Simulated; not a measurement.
An input:

```yaml
crystal:
  lattice:
    - [4.1671614619, 0.0, 0.0]
    - [-2.0835807309, 3.6088676877, 0.0]
    - [0.0, 0.0, 2.5736603228]
  atoms:
    - { symbol: Ir, position: [1.0, 1.0, 0.0] }
    - { symbol: Ir, position: [0.3333333333, 0.6666666667, 0.5] }
    - { symbol: Ir, position: [0.6666666667, 0.3333333333, 0.5] }
hamiltonian:
  xc: r2scan
  pseudopotentials:
    kind: paw
    paw:
      Ir: "pseudopotentials/Ir.paw"
basis:
  ecutwfc: 500
  fft_grid_basis: typed
kpoints:
  mp_grid: { grid: [10, 10, 13], shift: [0, 0, 0] }
magnetization:
  spin_polarized: false
scf:
  occupations: { method: fermi_dirac, width: 0.1 }
  lower_state_search: "off"
output:
  stress: true
```

Output

```
Engine: dft, x86_64-unknown-linux-gnu
Pseudopotentials: kind: paw
Pseudopotential: Ir, paw, valence charge 17, recommended cutoff 500 eV (meta_gga) 
Functional definition: r2SCAN
  parameter k0 = 0.174
  parameter k1 = 0.065
  parameter a1 = 4.9479
  exchange = r2scan_x(k0 = k0, k1 = k1, a1 = a1)
  correlation = r2scan_c
Crystal: 3 atoms, lattice volume = 38.705 Å³
Basis set: ecut = 500 eV, 963 PW (Γ), exchange–correlation on 128×128×80 points (64 copies of the dense FFT grid, shifted against one another)
Bands: 31, of which v1, the nominal top of the filled ones, is band 26 counted from 1 (25 counted from 0)
Symmetry: 24 space group operations
Space group: P6/mmm (ITA 191), of the structure as read, at distance tolerance 3.4e-5 Å
k-points: 98 of 1300
Non-local potential: Ir, projectors of the file, l = 0: 3, l = 1: 2, l = 2: 2, l = 3: 1
PAW form: soft (Blöchl's): semilocal exchange-correlation on the pseudo side does not see the compensation charge
PAW frozen core: Ir, regenerated for the run's functional (the file was generated under x = pbe(κ = 0.804, μ = 0.2195149727645171), c = pbe(β = 0.06672455060314922))
PAW one-centre angular grid: Ir, 590 points (default); XC on 160 Gauss nodes
Initial density: superposition of atomic densities (neutral atoms: chi_scale 0, normalization atom), corrected by the library's trained network
Initial wavefunctions: pseudopotential atomic-orbital guess
Functional: x = r2scan, c = r2scan; τ floored in thin density (d = 2e-4 eV/Å³)
SCF iter   1: F=-35844.273049 eV  HF=-35844.160140 eV  |F-HF|=1.13e-1  |Δ(HF+E_count)|=         —  Δρ=1.39e-2  dr2=2.97e-2  dr2_τ=1.74e-1  ethr=1.77e-3  ⟨swp⟩=5.6  Hψ=11668  notcnv=0
SCF iter   2: F=-35844.279546 eV  HF=-35844.278116 eV  |F-HF|=1.43e-3  |Δ(HF+E_count)|=   1.18e-1  Δρ=8.46e-3  dr2=1.16e-2  dr2_τ=1.16e-3  ethr=5.83e-5  ⟨swp⟩=2.0  Hψ=6073  notcnv=0
SCF iter   3: F=-35844.278700 eV  HF=-35844.283223 eV  |F-HF|=4.52e-3  |Δ(HF+E_count)|=   5.11e-3  Δρ=2.63e-3  dr2=5.26e-3  dr2_τ=5.04e-4  ethr=2.28e-5  ⟨swp⟩=2.1  Hψ=5080  notcnv=0
SCF iter   4: F=-35844.274188 eV  HF=-35844.283793 eV  |F-HF|=9.60e-3  |Δ(HF+E_count)|=   5.70e-4  Δρ=3.67e-3  dr2=1.05e-2  dr2_τ=1.19e-3  ethr=1.03e-5  ⟨swp⟩=2.0  Hψ=4500  notcnv=0
SCF iter   5: F=-35844.281971 eV  HF=-35844.282772 eV  |F-HF|=8.01e-4  |Δ(HF+E_count)|=   1.02e-3  Δρ=1.16e-3  dr2=9.48e-4  dr2_τ=8.69e-6  ethr=1.03e-5  ⟨swp⟩=1.0  Hψ=3430  notcnv=0
SCF iter   6: F=-35844.282708 eV  HF=-35844.282738 eV  |F-HF|=3.00e-5  |Δ(HF+E_count)|=   3.44e-5  Δρ=2.69e-4  dr2=4.55e-5  dr2_τ=7.94e-7  ethr=1.86e-6  ⟨swp⟩=1.2  Hψ=3448  notcnv=0
SCF iter   7: F=-35844.282747 eV  HF=-35844.282747 eV  |F-HF|=3.71e-7  |Δ(HF+E_count)|=   9.24e-6  Δρ=3.42e-5  dr2=3.13e-7  dr2_τ=2.06e-8  ethr=8.93e-8  ⟨swp⟩=2.1  Hψ=4150  notcnv=0
SCF iter   8: F=-35844.282748 eV  HF=-35844.282748 eV  |F-HF|=1.11e-9  |Δ(HF+E_count)|=   5.82e-7  Δρ=7.89e-6  dr2=2.32e-8  dr2_τ=2.10e-9  ethr=1.96e-10  ⟨swp⟩=4.7  Hψ=10327  notcnv=0
SCF 1 converged in 8 iterations: F = -35844.282748 eV  dr2 = 2.32e-8
SCF converged after 8 iterations
Free energy (F): -35844.282748 eV
Harris-Foulkes:  -35844.282748 eV  (|F-HF|=1.11e-9)
Internal energy: -35844.163016 eV  (E = F + TS)
E sigma→0 (E₀):  -35844.222882 eV
Entropy (-TS):   -0.119732 eV (-39.911 meV/atom)
Fermi energy:    28.706725 eV
--- Per-component energies (eV) ---
  E_band       = -163.874078
  E_kinetic    = 1889.870462
  E_local      = -2911.569690  (includes V_loc(G=0)·N_el)
  E_nonlocal   = 225.124415
  E_hartree    = 1151.099943
  E_xc         = -772.393302
  E_vxc        = -1009.427871  (∫ρ·V_xc dr)
  E_paw        = -27751.880556  (= ΣΔE_a)
  E_vpaw       = -722.608678  (= ΣTr[D̂ρ^β])
  E_aug_tail   = -0.000043  (compensation charges beyond the density's cutoff)
  E_vtau       = 62.532663  (kinetic-family band-sum trace: ∫τ·v_τ [+ j·A + Jᵃ·Aᵃ] dr)
  E_ewald      = -7673.463563
  E_core_change = -0.950681  (= ΣΔE_core)
  E_smearing   = -0.119732  (= −TS)
  E_closure    = 0.000000  (closes the sum)
  Σ components = -35844.282748   (vs F -35844.282748, Δ=0.00e0)
--- Stress (GPa, compression-positive) ---
       64.041726      -0.000000       0.000000
        0.000000      64.041726       0.000000
        0.000000       0.000000      56.071574
  P = ⅓ Tr σ = 61.3850 GPa (613.850 kbar)
```

Command:

```sh
dft run input.yaml --threads 1 --pin off --max-ram 3584MiB --backend cpu --events-out ev --progress --plain --runs-dir out
```

On 1 thread of Intel(R) Xeon(R) Platinum 8259CL CPU @ 2.50GHz (Skylake/Cascade Lake) (shared host) this took about 15 s of wall time and 15 s of CPU time.
